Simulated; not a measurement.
Method: DFT PBE, scalar-relativistic, plane waves, PAW. The final run on the 12-atom cell used 420 eV, a Γ-centred 6×6×6 mesh, 0.02 eV smearing and no spin polarisation.

Formation energies are uncorrected and refer to the elements' standard structures at the same level (N₂ as a molecule).

Question: Find a candidate trigonal semiconductor with formula Al2InN3, with a gap near 1.9 eV, a formation energy near −0.80 eV/atom and a density near 4.74 g/cm³, in a cell of 12 atoms. Its symmetry should be P31m (No. 157).

Answer: Al2InN3, space group P31m (No. 157). Around Al on a site of symmetry 3m lie 4 N at 1.86–1.95 Å; around Al on a site of symmetry m lie 4 N at 1.89–1.98 Å; In is surrounded by 4 N at 2.12–2.19 Å; around N on a site of symmetry 3 lie 3 Al at 1.97 Å and 1 In at 2.19 Å; 2 more sites not described.

```
Al In N
1.0
     5.66527    0.00000    0.00000
    -2.83264    4.90627    0.00000
     0.00000    0.00000    5.30855
Al In N
4 2 6
Direct
  0.00000 0.00000 0.99596
  0.67493 0.67493 0.50054
  0.32507 0.00000 0.50054
  0.00000 0.32507 0.50054
  0.33333 0.66667 0.99881
  0.66667 0.33333 0.99881
  0.33333 0.66667 0.41155
  0.00000 0.00000 0.36347
  0.66667 0.33333 0.41155
  0.69863 0.69863 0.85608
  0.30137 0.00000 0.85608
  0.00000 0.30137 0.85608
```

| Property | Result |
| --- | --- |
| Volume per atom | 12.30 Å³ |
| Density | 4.74 g/cm³ |
| Formation energy | −0.802 eV/atom |
| Gap on the 6×6×6 mesh of the 12-atom cell | 1.85 eV |

The cell was found from a structure generator's guess, not taken from experiment. The answer needn't be unique; the calculation gave this one.

Kohn–Sham gaps at this level usually fall short of measured ones. Symmetry constrained the relaxation, so the result can be a saddle point.

Wall times with 12 atoms in the input, where recorded: PBE single point, 14 s; PBE cell relaxation (3 runs), 65 s to 3.1 min each. They ran on one thread of Intel Xeon at 2.5 GHz (Skylake/Cascade Lake). Launch command: `dft run input.yaml --threads 1 --pin off --max-ram 2560MiB --backend cpu --events-out ev --progress --plain --runs-dir out`. This isn't a like-for-like benchmark. The hosts were shared with other jobs. The program was a development build.
